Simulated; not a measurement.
# Zn (bcc type): a single-point run

The task is a single-point run on Zn (bcc type).

Program: an electronic-structure code. Level of theory: Kohn-Sham DFT, with the functional, basis and potentials that each input names (as first typed). These are calculated values, not measurements.

1 further run of the same task is left out (it didn't finish).

## Step 1: The starting structure

The structure is cubic, space group Im-3m (No. 229). The conventional cell has a = 3.101 Å, b = 3.101 Å, c = 3.101 Å, α = 90.00°, β = 90.00°, γ = 90.00°. Zn (site symmetry m-3m) has 8 Zn at 2.69 Å as nearest neighbours.

As a file:

```xyz
1
Lattice="-1.5506 1.5506 1.5506 1.5506 -1.5506 1.5506 1.5506 1.5506 -1.5506" Properties=species:S:1:pos:R:3 pbc="T T T"
Zn    0.0000    0.0000    0.0000
```

## Step 2: Input and run

The input, input.yaml:

```yaml
crystal:
  lattice:
    - [-1.5505705374, 1.5505705374, 1.5505705374]
    - [1.5505705374, -1.5505705374, 1.5505705374]
    - [1.5505705374, 1.5505705374, -1.5505705374]
  atoms:
    - { symbol: Zn, position: [0.0, 0.0, 0.0] }
kpoints:
  mp_grid: { grid: [17, 17, 17] }
scf:
  occupations: { method: fermi_dirac, width: 0.05 }
  max_iter: 60
hamiltonian:
  xc: pbe
  pseudopotentials: { kind: nc }
output:
  forces: true
  stress: true
  eigenvalues: true
magnetization:
  spin_polarized: true
  spin_orbit: true
```

On the command line:

```
dft run input.yaml --threads 1 --pin off --max-ram 2048MiB --backend cpu --events-out ev --progress --plain --runs-dir out
```

What happens when this is run?

Nothing was computed: the input was turned down at the start. It says: «2 input errors — fix all and re-run 1. inconsistent input (magnetization.spin_orbit, magnetization.noncollinear): true requires noncollinear: true — spin–orbit coupling acts on 2-spinor wavefunctions; set both flags»

The suspect setting: magnetization.spin_orbit is true. Spin-orbit coupling needs two-component spinors and fully relativistic potentials, and the input doesn't provide both.

Remedy: delete magnetization.spin_orbit (the default then holds).
